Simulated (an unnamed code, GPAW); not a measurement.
**benzene-1,4-diselenol between two Cu chains: relaxation, then transmission at several levels**

Wanted: T(E) of benzene-1,4-diselenol between two Cu chains at a relaxed geometry in two programs, beside the unrelaxed structure.

Calculated with GPAW 26.7.0 and the unnamed code; unnamed-code plane waves; relaxation of the junction with the lead ends held; PAW set soft_1, in the first sound run; inputs show where later runs differ.

### Step 1. Starting point

The cell holds 24 atoms: 12 Cu, 2 Se, 6 C and 4 H. Its edges and angles: a = 10.803 Å, b = 11.266 Å, c = 33.170 Å, α = 90.0°, β = 90.0°, γ = 90.0°. Regions: left lead, 6 atoms (6 Cu); channel, 12 atoms (2 Se, 6 C and 4 H); right lead, 6 atoms (6 Cu). Vacuum lies along a and b. The structure is stacked along c, and the current runs across the ab planes.

### Step 2. Relaxation

Transmission follows bond lengths closely, so the atoms between the held lead ends are relaxed first, from a slightly shaken start that lets symmetry break.

input.yaml

```yaml
crystal:
  lattice:
    - [10.8030082987, 0.0, 0.0]
    - [0.0, 11.2662669303, 0.0]
    - [0.0, 0.0, 33.1697721214]
  atoms:
    - { symbol: Cu, position: [0.5, 0.5, 0.0346701206] }
    - { symbol: Cu, position: [0.5, 0.5, 0.1040103618] }
    - { symbol: Cu, position: [0.5, 0.5, 0.173350603] }
    - { symbol: Cu, position: [0.5, 0.5, 0.2426908443] }
    - { symbol: Cu, position: [0.5037510311, 0.5009135872, 0.3109792331] }
    - { symbol: Cu, position: [0.4994804619, 0.4990960681, 0.3811654076] }
    - { symbol: Se, position: [0.5016575291, 0.2851933962, 0.4008083952] }
    - { symbol: C, position: [0.4968676864, 0.2879699425, 0.458590687] }
    - { symbol: H, position: [0.3026852466, 0.2866924535, 0.464325354] }
    - { symbol: H, position: [0.7001728936, 0.2859909691, 0.4627640061] }
    - { symbol: C, position: [0.385530224, 0.2896354663, 0.4777027313] }
    - { symbol: C, position: [0.6134951038, 0.2837647242, 0.4799081769] }
    - { symbol: C, position: [0.3885939145, 0.2920914905, 0.5204410887] }
    - { symbol: C, position: [0.6063456428, 0.2848323609, 0.5208642493] }
    - { symbol: H, position: [0.306295779, 0.2900551535, 0.5384609606] }
    - { symbol: H, position: [0.696720342, 0.2871169218, 0.5369733367] }
    - { symbol: C, position: [0.5032474107, 0.2869678893, 0.5419484095] }
    - { symbol: Se, position: [0.5045014045, 0.2862752583, 0.6000361849] }
    - { symbol: Cu, position: [0.4962664366, 0.4993722897, 0.619378841] }
    - { symbol: Cu, position: [0.5033117001, 0.4962941051, 0.6856849895] }
    - { symbol: Cu, position: [0.5, 0.5, 0.7573091557] }
    - { symbol: Cu, position: [0.5, 0.5, 0.826649397] }
    - { symbol: Cu, position: [0.5, 0.5, 0.8959896382] }
    - { symbol: Cu, position: [0.5, 0.5, 0.9653298794] }
kpoints:
  mp_grid: { grid: [1, 1, 3] }
hamiltonian:
  xc: pbe
  pseudopotentials: { kind: paw, paw: { folder: soft_1 } }
scf:
  occupations: { method: fermi_dirac, width: 0.1 }
relax:
  f_tol: 0.03
  max_steps: 80
  constraints: [{ sites: [0, 1, 2, 3, 20, 21, 22, 23] }]
```

Run with:

```bash
dft run input.yaml --threads 4 --pin off --max-ram 8192MiB --backend cpu --events-out ev --progress --plain --runs-dir out
```

Numbers of over 12 decimals in the logs are rounded to 6 here.

The log of the run:

```text
Engine: dft, x86_64-unknown-linux-gnu
Pseudopotentials: kind: paw
Pseudopotential: Cu, paw, valence charge 19, recommended cutoff 420 eV (normal), soft_1/Cu.paw
Pseudopotential: Se, paw, valence charge 16, recommended cutoff 420 eV (normal), soft_1/Se.paw
Pseudopotential: C, paw, valence charge 4, recommended cutoff 420 eV (normal), soft_1/C.paw
Pseudopotential: H, paw, valence charge 1, recommended cutoff 420 eV (normal), soft_1/H.paw
Functional definition: PBE
  parameter kappa = 0.804
  parameter beta = 0.066725
  exchange = pbe_x(kappa = kappa, mu = beta*pi^2/3)
  correlation = pbe_c(beta = beta)
Crystal: 24 atoms, lattice volume = 4037.079 Å³
Basis set: ecut = 420 eV, 78823 PW (Γ), exchange–correlation on 150×160×450 points (8 copies of the dense FFT grid, shifted against one another)
Bands: 173, of which v1, the nominal top of the filled ones, is band 144 counted from 1 (143 counted from 0)
Symmetry: 1 space group operations
Space group: P1 (ITA 1), of the structure as read, at distance tolerance 1.6e-4 Å
k-points: 2 of 3 (time reversal used)
Non-local potential: Cu, projectors of the file, l = 0: 3, l = 1: 2, l = 2: 3, l = 3: 1
Non-local potential: Se, projectors of the file, l = 0: 2, l = 1: 2, l = 2: 3, l = 3: 1
Non-local potential: C, projectors of the file, l = 0: 2, l = 1: 2, l = 2: 1
Non-local potential: H, projectors of the file, l = 0: 2, l = 1: 1
PAW form: soft (Blöchl's): semilocal exchange-correlation on the pseudo side does not see the compensation charge
PAW one-centre angular grid: Cu, 590 points (default); XC on 64 Gauss nodes
PAW one-centre angular grid: Se, 590 points (default); XC on 64 Gauss nodes
PAW one-centre angular grid: C, 110 points (default); XC on 64 Gauss nodes
PAW one-centre angular grid: H, 110 points (default); XC on 64 Gauss nodes
Initial density: superposition of atomic densities (neutral atoms: chi_scale 0, normalization atom)
Initial wavefunctions: pseudopotential atomic-orbital guess
Functional: x = pbe(κ = 0.804, μ = 0.219515), c = pbe(β = 0.066725)
SCF iter   1: F=—  HF=-91999.446267 eV  |F-HF|=—  |Δ(HF+E_count)|=         —  Δρ=5.33e-2  dr2=1.82e2  ethr=3.10e-3  ⟨swp⟩=8.5  Hψ=1527  notcnv=0  defer=6
preconditioner: auto → LDOS  [metal: Δε(μ)=0.071 eV  Ē_g=5.390 eV  σ=0.100 eV  W_gap=0.17  n_scr=358 (ndim 8)  ℏωp=7.5 eV  f_vac=0.816  D(μ)=39.21/eV (n_scr^D=168)  β→1.0]
SCF iter   2: F=—  HF=-91999.893691 eV  |F-HF|=—  |Δ(HF+E_count)|=   4.47e-1  Δρ=4.01e-2  dr2=1.01e2  ethr=3.10e-3  ⟨swp⟩=5.0  Hψ=960  notcnv=0  defer=18
SCF iter   3: F=—  HF=-91984.828562 eV  |F-HF|=—  |Δ(HF+E_count)|=    1.51e1  Δρ=1.62e-2  dr2=6.64e0  ethr=3.10e-3  ⟨swp⟩=4.0  Hψ=884  notcnv=0  defer=20
SCF iter   4: F=—  HF=-91985.023198 eV  |F-HF|=—  |Δ(HF+E_count)|=   1.95e-1  Δρ=1.63e-2  dr2=8.65e0  ethr=2.30e-3  ⟨swp⟩=3.0  Hψ=715  notcnv=0  defer=32
SCF iter   5: F=—  HF=-91984.244303 eV  |F-HF|=—  |Δ(HF+E_count)|=   7.79e-1  Δρ=4.85e-3  dr2=6.99e-1  ethr=2.30e-3  ⟨swp⟩=2.0  Hψ=440  notcnv=0  defer=22
SCF iter   6: F=—  HF=-91984.169868 eV  |F-HF|=—  |Δ(HF+E_count)|=   7.44e-2  Δρ=1.37e-3  dr2=6.38e-2  ethr=2.43e-4  ⟨swp⟩=2.0  Hψ=621  notcnv=0  defer=22
SCF iter   7: F=—  HF=-91984.182415 eV  |F-HF|=—  |Δ(HF+E_count)|=   1.25e-2  Δρ=4.86e-4  dr2=1.03e-2  ethr=2.21e-5  ⟨swp⟩=2.0  Hψ=455  notcnv=0  defer=22
SCF iter   8: F=—  HF=-91984.182329 eV  |F-HF|=—  |Δ(HF+E_count)|=   8.67e-5  Δρ=2.97e-4  dr2=4.55e-3  ethr=3.56e-6  ⟨swp⟩=2.0  Hψ=571  notcnv=0  defer=22
SCF iter   9: F=—  HF=-91984.182639 eV  |F-HF|=—  |Δ(HF+E_count)|=   3.10e-4  Δρ=2.05e-4  dr2=1.95e-3  ethr=1.58e-6  ⟨swp⟩=2.0  Hψ=328  notcnv=0  defer=22
SCF iter  10: F=—  HF=-91984.183233 eV  |F-HF|=—  |Δ(HF+E_count)|=   5.94e-4  Δρ=1.16e-4  dr2=6.01e-4  ethr=6.77e-7  ⟨swp⟩=1.0  Hψ=362  notcnv=0  defer=22
SCF iter  11: F=—  HF=-91984.183524 eV  |F-HF|=—  |Δ(HF+E_count)|=   2.91e-4  Δρ=4.43e-5  dr2=9.81e-5  ethr=2.09e-7  ⟨swp⟩=1.5  Hψ=355  notcnv=0  defer=22
SCF iter  12: F=—  HF=-91984.183721 eV  |F-HF|=—  |Δ(HF+E_count)|=   1.97e-4  Δρ=2.73e-5  dr2=3.02e-5  ethr=3.41e-8  ⟨swp⟩=2.0  Hψ=441  notcnv=0  defer=22
SCF iter  13: F=-91984.183834 eV  HF=-91984.183806 eV  |F-HF|=2.78e-5  |Δ(HF+E_count)|=   8.56e-5  Δρ=1.67e-5  dr2=1.02e-5  ethr=7.81e-9  ⟨swp⟩=4.0  Hψ=1079  notcnv=0
SCF 1 converged in 13 iterations: F = -91984.183834 eV  dr2 = 1.02e-5
  greatest PAW one-centre occupation: 1.000 electrons in one spin orbital (limit 2), on the Cu atom at site 5 (counted from 0), in its partial waves of l = 0
relax step   1: F+E_penalty+E_count = -91984.18383421 eV  Δ(F+E_penalty+E_count) = +0.000e0 eV  max|allowed force component| = 5.471e0 eV/Å  Δτ_max = 0.0000 Å  (13 SCF iters, dr2 threshold 2.25e-5 eV, accepted)
Initial density: handed on by an earlier stage of this run
Initial wavefunctions: those handed on with the density
iter 1 solved again at ethr=5.94e-4 eV; its pass at ethr=3.10e-3 eV (dr2=1.71e0 eV) is discarded
SCF iter   1: F=—  HF=-91985.517238 eV  |F-HF|=—  |Δ(HF+E_count)|=         —  Δρ=7.31e-3  dr2=1.75e0  ethr=5.94e-4  ⟨swp⟩=1.0  Hψ=1355  notcnv=0  defer=32
preconditioner: auto → LDOS  [metal: Δε(μ)=0.105 eV  Ē_g=6.081 eV  σ=0.100 eV  W_gap=0.24  n_scr=358 (ndim 8)  ℏωp=7.7 eV  f_vac=0.834  D(μ)=13.01/eV (n_scr^D=28)  β→1.0]
SCF iter   2: F=—  HF=-91985.415192 eV  |F-HF|=—  |Δ(HF+E_count)|=   1.02e-1  Δρ=3.78e-3  dr2=1.00e0  ethr=5.94e-4  ⟨swp⟩=3.5  Hψ=701  notcnv=0  defer=32
SCF iter   3: F=—  HF=-91985.124228 eV  |F-HF|=—  |Δ(HF+E_count)|=   2.91e-1  Δρ=1.92e-3  dr2=1.18e-1  ethr=3.47e-4  ⟨swp⟩=3.0  Hψ=775  notcnv=0  defer=32
SCF iter   4: F=—  HF=-91985.119766 eV  |F-HF|=—  |Δ(HF+E_count)|=   4.46e-3  Δρ=1.08e-3  dr2=2.89e-2  ethr=4.11e-5  ⟨swp⟩=2.5  Hψ=560  notcnv=0  defer=32
SCF iter   5: F=—  HF=-91985.121557 eV  |F-HF|=—  |Δ(HF+E_count)|=   1.79e-3  Δρ=1.55e-4  dr2=9.61e-4  ethr=1.00e-5  ⟨swp⟩=2.0  Hψ=571  notcnv=0  defer=32
SCF iter   6: F=—  HF=-91985.124587 eV  |F-HF|=—  |Δ(HF+E_count)|=   3.03e-3  Δρ=1.40e-4  dr2=7.25e-4  ethr=3.34e-7  ⟨swp⟩=2.0  Hψ=602  notcnv=0  defer=32
SCF iter   7: F=—  HF=-91985.125804 eV  |F-HF|=—  |Δ(HF+E_count)|=   1.22e-3  Δρ=5.08e-5  dr2=1.06e-4  ethr=2.52e-7  ⟨swp⟩=2.0  Hψ=445  notcnv=0  defer=32
SCF iter   8: F=—  HF=-91985.126256 eV  |F-HF|=—  |Δ(HF+E_count)|=   4.52e-4  Δρ=2.33e-5  dr2=2.33e-5  ethr=3.69e-8  ⟨swp⟩=2.0  Hψ=480  notcnv=0  defer=32
SCF iter   9: F=-91985.126390 eV  HF=-91985.126355 eV  |F-HF|=3.52e-5  |Δ(HF+E_count)|=   9.93e-5  Δρ=1.42e-5  dr2=8.18e-6  ethr=8.08e-9  ⟨swp⟩=3.0  Hψ=808  notcnv=0
SCF 2 converged in 9 iterations: F = -91985.126390 eV  dr2 = 8.18e-6
[...]
relax step  43: F+E_penalty+E_count = -91986.04823463 eV  Δ(F+E_penalty+E_count) = -7.972e-3 eV  max|allowed force component| = 5.173e-2 eV/Å  Δτ_max = 0.1938 Å  (9 SCF iters, dr2 threshold 8.43e-6 eV, accepted)
relax step  44: F+E_penalty+E_count = -91986.05396119 eV  Δ(F+E_penalty+E_count) = -5.727e-3 eV  max|allowed force component| = 5.627e-2 eV/Å  Δτ_max = 0.1918 Å  (12 SCF iters, accepted)
relax step  45: F+E_penalty+E_count = -91986.05935905 eV  Δ(F+E_penalty+E_count) = -5.398e-3 eV  max|allowed force component| = 8.036e-2 eV/Å  Δτ_max = 0.1921 Å  (12 SCF iters, accepted)
relax step  46: F+E_penalty+E_count = -91986.06266873 eV  Δ(F+E_penalty+E_count) = -3.310e-3 eV  max|allowed force component| = 1.069e-1 eV/Å  Δτ_max = 0.1944 Å  (9 SCF iters, dr2 threshold 6.46e-6 eV, accepted)
relax step  47: F+E_penalty+E_count = -91986.06725292 eV  Δ(F+E_penalty+E_count) = -4.584e-3 eV  max|allowed force component| = 9.404e-2 eV/Å  Δτ_max = 0.1267 Å  (8 SCF iters, dr2 threshold 1.14e-5 eV, accepted)
relax step  48: F+E_penalty+E_count = -91986.07509469 eV  Δ(F+E_penalty+E_count) = -7.842e-3 eV  max|allowed force component| = 3.564e-2 eV/Å  Δτ_max = 0.1946 Å  (10 SCF iters, dr2 threshold 6.84e-6 eV, accepted)
relax step  49: F+E_penalty+E_count = -91986.07960303 eV  Δ(F+E_penalty+E_count) = -4.508e-3 eV  max|allowed force component| = 5.829e-2 eV/Å  Δτ_max = 0.1774 Å  (13 SCF iters, accepted)
relax step  50: F+E_penalty+E_count = -91986.08170239 eV  Δ(F+E_penalty+E_count) = -2.099e-3 eV  max|allowed force component| = 3.100e-2 eV/Å  Δτ_max = 0.1044 Å  (12 SCF iters, accepted)
relax step  51: F+E_penalty+E_count = -91986.08234627 eV  Δ(F+E_penalty+E_count) = -6.439e-4 eV  max|allowed force component| = 4.803e-2 eV/Å  Δτ_max = 0.0284 Å  (9 SCF iters, accepted)
relax step  52: F+E_penalty+E_count = -91986.08340425 eV  Δ(F+E_penalty+E_count) = -1.058e-3 eV  max|allowed force component| = 2.118e-2 eV/Å  Δτ_max = 0.0428 Å  (10 SCF iters, accepted)
SCF iter   1: F=—  HF=-91986.105424 eV  |F-HF|=—  |Δ(HF+E_count)|=         —  Δρ=2.52e-3  dr2=1.05e-1  ethr=3.61e-4  ⟨swp⟩=4.0  Hψ=892  notcnv=0  defer=24
preconditioner: auto → LDOS  [metal: Δε(μ)=0.192 eV  Ē_g=6.056 eV  σ=0.100 eV  W_gap=0.39  n_scr=358 (ndim 8)  ℏωp=7.7 eV  f_vac=0.834  D(μ)=13.45/eV (n_scr^D=28)  β→1.0]
SCF iter   2: F=—  HF=-91986.090314 eV  |F-HF|=—  |Δ(HF+E_count)|=   1.51e-2  Δρ=6.03e-4  dr2=1.75e-2  ethr=3.66e-5  ⟨swp⟩=3.0  Hψ=666  notcnv=0  defer=24
SCF iter   3: F=—  HF=-91986.085341 eV  |F-HF|=—  |Δ(HF+E_count)|=   4.97e-3  Δρ=3.54e-4  dr2=3.75e-3  ethr=6.08e-6  ⟨swp⟩=3.0  Hψ=582  notcnv=0  defer=24
SCF iter   4: F=—  HF=-91986.084835 eV  |F-HF|=—  |Δ(HF+E_count)|=   5.06e-4  Δρ=2.47e-4  dr2=1.52e-3  ethr=1.30e-6  ⟨swp⟩=2.0  Hψ=608  notcnv=0  defer=24
SCF iter   5: F=—  HF=-91986.084771 eV  |F-HF|=—  |Δ(HF+E_count)|=   6.45e-5  Δρ=5.88e-5  dr2=9.82e-5  ethr=5.27e-7  ⟨swp⟩=2.0  Hψ=519  notcnv=0  defer=24
SCF iter   6: F=—  HF=-91986.084104 eV  |F-HF|=—  |Δ(HF+E_count)|=   6.67e-4  Δρ=2.64e-5  dr2=2.12e-5  ethr=3.41e-8  ⟨swp⟩=2.0  Hψ=505  notcnv=0  defer=24
SCF iter   7: F=—  HF=-91986.084130 eV  |F-HF|=—  |Δ(HF+E_count)|=   2.59e-5  Δρ=1.03e-5  dr2=3.75e-6  ethr=7.35e-9  ⟨swp⟩=2.0  Hψ=474  notcnv=0  defer=24
SCF iter   8: F=—  HF=-91986.084141 eV  |F-HF|=—  |Δ(HF+E_count)|=   1.16e-5  Δρ=3.70e-6  dr2=5.64e-7  ethr=1.30e-9  ⟨swp⟩=2.0  Hψ=458  notcnv=0  defer=24
SCF iter   9: F=—  HF=-91986.084144 eV  |F-HF|=—  |Δ(HF+E_count)|=   2.63e-6  Δρ=2.10e-6  dr2=1.96e-7  ethr=3.47e-11  ⟨swp⟩=4.0  Hψ=1101  notcnv=0
SCF iter  10: F=-91986.084145 eV  HF=-91986.084145 eV  |F-HF|=1.64e-7  |Δ(HF+E_count)|=   8.33e-7  Δρ=1.15e-6  dr2=7.74e-8  ethr=3.47e-11  ⟨swp⟩=4.0  Hψ=1068  notcnv=0
SCF 53 converged in 10 iterations: F = -91986.084145 eV  dr2 = 7.74e-8
relax step  53: F+E_penalty+E_count = -91986.08414504 eV  Δ(F+E_penalty+E_count) = -7.408e-4 eV  max|allowed force component| = 2.401e-2 eV/Å  Δτ_max = 0.0560 Å  (10 SCF iters, accepted)
SCF converged after 10 iterations
Free energy (F): -91986.084145 eV
Harris-Foulkes:  -91986.084145 eV  (|F-HF|=1.64e-7)
Internal energy: -91985.594979 eV  (E = F + TS)
E sigma→0 (E₀):  -91985.839562 eV
Entropy (-TS):   -0.489166 eV (-20.382 meV/atom)
Fermi energy:    -3.960665 eV
--- Per-component energies (eV) ---
  E_band       = -10100.206472
  E_kinetic    = 3933.054874
  E_local      = -155448.314342  (includes V_loc(G=0)·N_el)
  E_nonlocal   = 10283.981859
  E_hartree    = 71151.711096
  E_xc         = -1267.850202
  E_vxc        = -1576.140968  (∫ρ·V_xc dr)
  E_paw        = -26787.957607  (= ΣΔE_a)
  E_vpaw       = -9596.239231  (= ΣTr[D̂ρ^β])
  E_aug_tail   = 0.006779  (compensation charges beyond the density's cutoff)
  E_ewald      = 6149.772564
  E_smearing   = -0.489166  (= −TS)
  E_closure    = -0.000000  (closes the sum)
  Σ components = -91986.084145   (vs F -91986.084145, Δ=0.00e0)
--- Forces (eV/Å), atoms counted from 1 ---
  atom   1  Cu     0.00480524    -0.01383562     0.03133778
  atom   2  Cu     0.01690315    -0.04580598    -0.02258452
  atom   3  Cu    -0.03895873     0.10112983    -0.02503271
  atom   4  Cu     0.01989513    -0.03833296     0.53207199
  atom   5  Cu     0.00609377    -0.02368696    -0.00371954
  atom   6  Cu    -0.00899793     0.01103606    -0.01643247
  atom   7  Se     0.00882682    -0.00444924     0.00515673
  atom   8  C      0.00373727     0.00957654     0.00952547
  atom   9  H      0.00240690     0.00296618     0.00068320
  atom  10  H      0.00309280     0.00313725     0.00208332
  atom  11  C     -0.00391519    -0.00520650    -0.00265907
  atom  12  C     -0.00929188    -0.00277147     0.00241662
  atom  13  C     -0.01296190    -0.00838812    -0.00503733
  atom  14  C     -0.00757071    -0.00358119     0.00407657
  atom  15  H      0.00371527     0.00351160     0.00386448
  atom  16  H      0.00053766     0.00361984     0.00290127
  atom  17  C      0.02401327    -0.00196371    -0.00849456
  atom  18  Se    -0.00533926     0.01106816     0.00724908
  atom  19  Cu     0.00117417    -0.01157433    -0.00320298
  atom  20  Cu    -0.00170989     0.00454756     0.00155951
  atom  21  Cu    -0.04837866     0.06123972    -0.46399929
  atom  22  Cu     0.04964796    -0.06765979    -0.05329166
  atom  23  Cu    -0.00044110     0.00317041     0.04146499
  atom  24  Cu    -0.00735503     0.01234019    -0.03991718
  max |Σ_I F_I| component: 8.75e-5 eV/Å
--- Relaxed structure (53 steps of the walk, 53 accepted, 0 SCFs on fresh bases) ---
  F+E_penalty+E_count = -91986.08414504 eV   max|allowed force component| = 2.401e-2 eV/Å
  atoms:
    - { symbol: Cu, position: [0.5, 0.5, 0.0346701206] }
    - { symbol: Cu, position: [0.5, 0.5, 0.104010] }
    - { symbol: Cu, position: [0.5, 0.5, 0.173351] }
    - { symbol: Cu, position: [0.5, 0.5, 0.242691] }
    - { symbol: Cu, position: [0.442972, 0.655150, 0.283024] }
    - { symbol: Cu, position: [0.511662, 0.508612, 0.326786] }
    - { symbol: Se, position: [0.608262, 0.403998, 0.376711] }
    - { symbol: C, position: [0.556651, 0.413025, 0.431993] }
    - { symbol: H, position: [0.456212, 0.579798, 0.433212] }
    - { symbol: H, position: [0.652337, 0.246616, 0.442284] }
    - { symbol: C, position: [0.488939, 0.504509, 0.450879] }
    - { symbol: C, position: [0.598520, 0.317717, 0.456092] }
    - { symbol: C, position: [0.462445, 0.499516, 0.492057] }
    - { symbol: C, position: [0.570232, 0.311802, 0.496860] }
    - { symbol: H, position: [0.408526, 0.570572, 0.505814] }
    - { symbol: H, position: [0.601131, 0.235707, 0.514491] }
    - { symbol: C, position: [0.500006, 0.401724, 0.515670] }
    - { symbol: Se, position: [0.438188, 0.366860, 0.568829] }
    - { symbol: Cu, position: [0.483383, 0.481180, 0.623507] }
    - { symbol: Cu, position: [0.544615, 0.436607, 0.690459] }
    - { symbol: Cu, position: [0.5, 0.5, 0.757309] }
    - { symbol: Cu, position: [0.5, 0.5, 0.826649] }
    - { symbol: Cu, position: [0.5, 0.5, 0.8959896382] }
    - { symbol: Cu, position: [0.5, 0.5, 0.965330] }
```

It took 13 min on 4 threads of AMD EPYC 9R45, shared host; peak memory 5.8 GiB.

Relaxation path (22 of 53):

| step | energy less that of the first step (eV) | largest force component (eV/Å) |
| --- | --- | --- |
| 1 | 0.0000 | 5.4708 |
| 3 | -1.1142 | 0.8865 |
| 6 | -1.3611 | 0.2950 |
| 8 | -1.5146 | 0.1378 |
| 11 | -1.6570 | 0.0854 |
| 13 | -1.6817 | 0.0764 |
| 16 | -1.7182 | 0.2037 |
| 18 | -1.7492 | 0.1976 |
| 21 | -1.7885 | 0.1852 |
| 23 | -1.8099 | 0.1160 |
| 26 | -1.8252 | 0.0852 |
| 28 | -1.8319 | 0.0650 |
| 31 | -1.8357 | 0.0611 |
| 33 | -1.8376 | 0.0597 |
| 36 | -1.8414 | 0.0411 |
| 38 | -1.8432 | 0.0481 |
| 41 | -1.8529 | 0.1362 |
| 43 | -1.8644 | 0.0517 |
| 46 | -1.8788 | 0.1069 |
| 48 | -1.8913 | 0.0356 |
| 51 | -1.8985 | 0.0480 |
| 53 | -1.9003 | 0.0240 |

The atoms that moved most (Å):

| atom | dx | dy | dz | length |
| --- | --- | --- | --- | --- |
| H9 | 1.659 | 3.302 | -1.032 | 3.837 |
| H15 | 1.104 | 3.160 | -1.083 | 3.519 |
| C11 | 1.117 | 2.421 | -0.890 | 2.811 |
| C13 | 0.798 | 2.337 | -0.941 | 2.643 |
| Cu5 | -0.657 | 1.738 | -0.927 | 2.076 |
| Se7 | 1.152 | 1.338 | -0.799 | 1.938 |
| Cu6 | 0.132 | 0.107 | -1.804 | 1.812 |
| C8 | 0.646 | 1.409 | -0.882 | 1.783 |

Numbers from this step:

```
free energy         : -91986.0841 eV
smearing term TS    : 0.4892 eV
symmetry operations : 1
```

The relaxation lowered the energy of the cell by 1.90 eV.

[end of part 1 of 4]

[Logs are printed without paths, hosts, clocks, repeated set-up lines and the standing remarks that a program may print on its own settings, such as how far it seeks lower states.]

[Hosts, paths, dates, database ids (printed as entryN), source tags and the programs' standing remarks are cut or masked in the printed files.]
